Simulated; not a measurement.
CaI2 (CdI2 type), relaxed with r2SCAN+rVV10, was run in a plane-wave code under altered settings. All numbers are computed, without spin polarisation but where a row says otherwise.

```xyz
3
Lattice="4.4680 0.0000 0.0000 -2.2340 3.8694 0.0000 0.0000 0.0000 6.9732" Properties=species:S:1:pos:R:3 pbc="T T T"
Ca    0.0000    0.0000    0.0000
I     0.0000    2.5796    1.7718
I     2.2340    1.2898    5.2013
```

The base run's other keys:
```yaml
kpoints:
  mp_grid: { grid: [6, 6, 2] }
hamiltonian:
  xc: hse06
scf:
  occupations: { method: fixed }
  n_extra_bands: 4
```

It takes 14 iterations with 2357 plane waves at 420 eV and 14 k points, and leaves a mean stress of +0.75 GPa. The gap over this mesh is 4.554 eV.

Outcomes, with energy and stress as changes against the base:
```
                                    setting        outcome  ΔF (meV/atom)  Δ mean stress (GPa)  gap on the mesh (eV)  iterations
     PBE hybrid, exx coeff -0.2, unscreened        refused              –                    –                     –           –
                  scf.exx.q_mesh: [3, 3, 3]        refused              –                    –                     –           –
   PBE hybrid, exx coeff 1.0, omega 0.5 1/Å      converged              –                 -0.4                 5.596          23
PBE hybrid, exx coeff 1.5, omega 0.2078 1/Å        refused              –                    –                     –           –
                            scf.max_iter: 3      converged            0.0                  0.0                 4.554          24
                scf.occupations: gaussian 4  not converged              –                    –                     –          39
```
A dash marks a value that wasn't obtained or can't be compared. Stress is positive in compression. The base's mesh is coarse for a hybrid, so its own values aren't converged.

- PBE hybrid, exx coeff -0.2, unscreened. The program doesn't start. Error: invalid value for `hamiltonian.xc.exx.coeff`: must be finite and in (0, 1]; got -0.2
- scf.exx.q_mesh: [3, 3, 3]. It is rejected at once. Error: invalid value for `scf.exx.q_mesh`: must divide elementwise kpoints.mp_grid.grid
- PBE hybrid, exx coeff 1.0, omega 0.5 1/Å. That is 100 % exact exchange, screened with ω = 0.5 1/Å, against HSE06's 25 % screened at 0.208 1/Å. The mean stress moves by -0.4 GPa and the gap on the mesh by +1.042 eV (to 5.596). Totals of different functionals aren't comparable.
- PBE hybrid, exx coeff 1.5, omega 0.2078 1/Å. The input is refused before any iteration. Error: invalid value for `hamiltonian.xc.exx.coeff`: must be finite and in (0, 1]; got 1.5
- scf.occupations: gaussian 4. The loop closes, but the program refuses the state that it reached. Error: refused after 5 iterations: little_group_invariance = 7.51e-2 (threshold 2.00e-3); the state that met every other criterion of the hybrid outer loop has lost the crystal's symmetry and is not regaining it fast enough for `scf.exx.max_outer_iter` (outer cycles, not inner-SCF steps) […]

Within 1 meV an atom, 0.1 GPa and 0.005 eV of the base stay: scf.max_iter: 3.

No spin-orbit coupling is included; it can move band edges with weight on the heavy atoms by tenths of an eV.

The program warns that its thresholds are loose for a hybrid's stress.

The meshes of the hybrids are coarse, so their gaps aren't converged to the digits shown.
